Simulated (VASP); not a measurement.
# PbSe, relaxation of the cell: which settings are enough?

PbSe, P1 (no. 1), 2 atoms in the cell. LDA, relaxation of the cell; PAW potentials Pb_d, Se (LDA set). VASP 6.6.1.

Wanted: cell lengths a, b, c within 0.2 %; volume within 0.4 %.

Cell lengths a, b, c: deviations are given in % of the longest one.

The series start from Relaxations run in a row: 2; Cutoff ENCUT (eV): 350; Force threshold EDIFFG (eV/Å): -0.01; Relaxation method: conjugate gradient, POTIM 0.5; Precision mode: Accurate. Each series keeps the choices made before it, and each single choice may use up half of a tolerance. Times cover all steps of a run.

## Relaxations run in a row

| Relaxations run in a row | Cell lengths a, b, c, largest deviation against the largest value | Volume (Å³/atom) |
|---|---|---|
| 1 | 0.11 % | 27.47 |
| 2 | 0 % | 27.4 |
| 3 (reference) | 0 % | 27.4 |

Chosen: 2, the loosest value from which every tighter one stays within half of the tolerance.

## Cutoff ENCUT (eV)

| Cutoff ENCUT (eV) | Cell lengths a, b, c, largest deviation against the largest value | Volume (Å³/atom) |
|---|---|---|
| 200 | 4 % | 24.52 |
| 250 | 0.16 % | 27.46 |
| 300 | 0.19 % | 27.39 |
| 350 | 0.17 % | 27.4 |
| 400 | 0.017 % | 27.55 |
| 450 | 0.064 % | 27.57 |
| 500 (reference) | 0 % | 27.53 |

Chosen: 400.

## Force threshold EDIFFG (eV/Å)

| Force threshold EDIFFG (eV/Å) | Cell lengths a, b, c, largest deviation against the largest value | Volume (Å³/atom) |
|---|---|---|
| -0.05 | 0.29 % | 27.53 |
| -0.02 | 0.19 % | 27.51 |
| -0.01 | 0.07 % | 27.55 |
| -0.005 | 0.0056 % | 27.54 |
| -0.002 (reference) | 0 % | 27.54 |

Chosen: -0.01.

## Relaxation method

| Relaxation method | Cell lengths a, b, c, largest deviation against the largest value | Volume (Å³/atom) |
|---|---|---|
| conjugate gradient, POTIM 0.5 | 0 % | 27.55 |
| conjugate gradient, POTIM 0.2 | 0.014 % | 27.55 |
| conjugate gradient, POTIM 1.0 | 0.063 % | 27.54 |
| quasi-Newton, POTIM 0.5 | 0.012 % | 27.55 |
| quasi-Newton, POTIM 0.5, at least 5 electronic steps | 0.012 % | 27.55 |
| velocity quench, POTIM 0.1 | 0.018 % | 27.55 |

Chosen: quasi-Newton, POTIM 0.5, at least 5 electronic steps; it ran faster than the first row here, though the host's load varied.

## Precision mode

| Precision mode | Cell lengths a, b, c, largest deviation against the largest value | Volume (Å³/atom) | Time (s) |
|---|---|---|---|
| Accurate | 0 % | 27.55 | 135 |
| Normal | 0.0021 % | 27.55 | 86 |
| High | 0.0021 % | 27.55 | 107 |

Chosen: Normal.

## All choices together

| Input | Cell lengths a, b, c, largest deviation against the largest value | Volume (Å³/atom) | Time (s) |
|---|---|---|---|
| the program's own cutoff and thresholds (naive) | 0.6 % | 27.15 | 39 |
| chosen settings | 0.057 % | 27.55 | 86 |
| reference settings throughout | 0 % | 27.55 | 372 |

The tolerance is met.

Values of the reference run: Cell lengths a, b, c: 4.269, 4.272, 4.272 Å.

## The input

INCAR.step1:
```
PREC = Normal
ENCUT = 400
EDIFF = 1E-7
ISMEAR = 0
SIGMA = 0.05
LREAL = F
LASPH = T
NELM = 100
ALGO = Normal
LWAVE = F
LCHARG = F
GGA = CA
IBRION = 1
NSW = 80
ISIF = 3
EDIFFG = -0.01
POTIM = 0.5
ISYM = 0
KPAR = 4
NELMIN = 5
```

INCAR.step3, as INCAR.step1 but for:
```
- IBRION = 1
- NSW = 80
- ISIF = 3
- EDIFFG = -0.01
- POTIM = 0.5
- NELMIN = 5
+ NSW = 0
+ ISIF = 2
```

KPOINTS:
```
k-points
0
Gamma
  6 6 6
```

POSCAR.step1:
```
PbSe
1.0
   -0.0128830000      3.1738210000      3.1535690000
    3.1297530000      0.0102220000      3.1304640000
    3.1246030000      3.1455660000      0.0153720000
Pb Se
1 1
Direct
   -0.0052300000      0.0045740000      0.0047560000
    0.5052300000      0.4954260000      0.4952440000
```

POSCAR.step3:
```
PbSe
1.0
   -0.0011706609      3.0207150971      3.0205196368
    3.0225799616      0.0008187604      3.0185243733
    3.0221236885      3.0183615598      0.0012966817
Pb Se
1 1
Direct
    0.9947750812      0.0047447097      0.0048375416
    0.5052249188      0.4952552903      0.4951624584
```

Commands (each step's output is kept before the next begins):
```
cat potpaw_LDA.64/Pb_d/POTCAR potpaw_LDA.64/Se/POTCAR > POTCAR
cp INCAR.step1 INCAR
cp POSCAR.step1 POSCAR
mpirun -np 4 vasp_std > vasp.out
cp CONTCAR POSCAR
mpirun -np 4 vasp_std > vasp.out
# POSCAR: the CONTCAR of the step before
cp INCAR.step3 INCAR
cp POSCAR.step3 POSCAR
mpirun -np 4 vasp_std > vasp.out
```

Limits: the start was distorted on purpose (volume up by 6 %, random strain, atoms moved at random), so the space group given is the start's and not the crystal's.

The chosen input took VASP 6.6.1 86 s on 4 cores (AMD EPYC 7R43 (Zen 3)), a shared host.

## An input that fails: cell relaxed at a low cutoff (with PREC = Low)

It runs to its end, but against the unchanged starting input it is off by 3.7 % in the cell lengths a, b, c, 10 % in the volume.

Changes against the starting input:
```
(all steps)
- PREC = Accurate
- ENCUT = 350
+ PREC = Low
+ ENCUT = 200
(POSCAR.step3)
-   -0.0015302346      3.0156980351      3.0156313350
-    3.0170568844      0.0011596283      3.0129328895
-    3.0164113862      3.0124611690      0.0018297574
+   -0.0032146306      2.9182483313      2.9165762687
+    2.9044021452      0.0083987208      2.9049097110
+    2.9018633832      2.9041741613      0.0109771950
-    0.9947678286      0.0047794311      0.0048649169
-    0.5052321714      0.4952205689      0.4951350831
+    0.9998155990      0.0002327528      0.0001899316
+    0.5001844010      0.4997672472      0.4998100684
```
